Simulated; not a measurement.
All numbers below come from DFT PBE, scalar-relativistic, plane waves, PAW. All cells share a 420 eV cutoff and Γ-centred k meshes spaced about 0.3 Å⁻¹ or finer (0.25 for metals, 2π included). No spin polarisation.

Temperature and zero-point effects are left out.

Two relaxed structures of MgZnS:

A.

```xyz
6
Lattice="3.6294 0.0000 0.0000 0.0000 3.6294 0.0000 0.0000 0.0000 8.6645" Properties=species:S:1:pos:R:3 pbc="T T T"
Mg    0.0000    1.8147    5.5518
Mg    1.8147    0.0000    3.1128
Zn    1.8147    1.8147    0.0000
Zn    0.0000    0.0000    0.0000
S     0.0000    1.8147    2.9577
S     1.8147    0.0000    5.7069
```

B.

```xyz
6
Lattice="3.6419 0.0000 0.0000 0.0000 3.6419 0.0000 0.0000 0.0000 8.1594" Properties=species:S:1:pos:R:3 pbc="T T T"
Mg    1.8210    0.0000    6.7600
Mg    0.0000    1.8210    1.3994
Zn    0.0000    1.8210    4.3734
Zn    1.8210    0.0000    3.7860
S     0.0000    1.8210    6.8622
S     1.8210    0.0000    1.2973
```

Problem. Which would you expect to be lower, and how large is the difference?

Solution. B is lower, by 64 meV/atom. A has space group P4/nmm (No. 129), 19.0 Å³/atom and no gap on its mesh; B has space group P4/nmm (No. 129), 18.0 Å³/atom and no gap. Counting S atoms around Mg and Zn (those within 1.25 times the shortest such distance or 1.15 times the sum of covalent radii, 1.27 where that leaves under three; the shortest distance is added where it exceeds 1.18 times the sum of covalent radii), A has Mg 5, Zn 4 from 3.5 Å and B has Mg 5, Zn 1. The denser one is the lower, and pressure would at first widen the difference. Both come from trial cells of a structure search, whose lowest cell (P-42_1m, 17.9 Å³/atom) lies 22 meV/atom below the lower of the two.

B has imaginary phonons (to 59i cm⁻¹), so it is a saddle point at this level. A kick in its own cell came back all the same. Other cells relaxed within their symmetry can be saddle points. Some structure types and database cells were kept out of the candidates from the start, so a known form may be missing.

Wall-clock times, where recorded: PBE cell relaxation (3 runs, 6 to 12 atoms), 16 to 35 s each on 1 to 4 threads; PBE phonon run, 1.8 min on 3 threads. They ran on Intel Xeon 6975P-C (Granite Rapids). Launch command of the longest: `dft run input.yaml --threads 3 --pin off --max-ram 7680MiB --backend cpu --events-out ev --progress --plain --runs-dir out`. The times give a sense of scale, and aren't a controlled comparison. The hosts were shared, so the times are rough. The program was a development build.
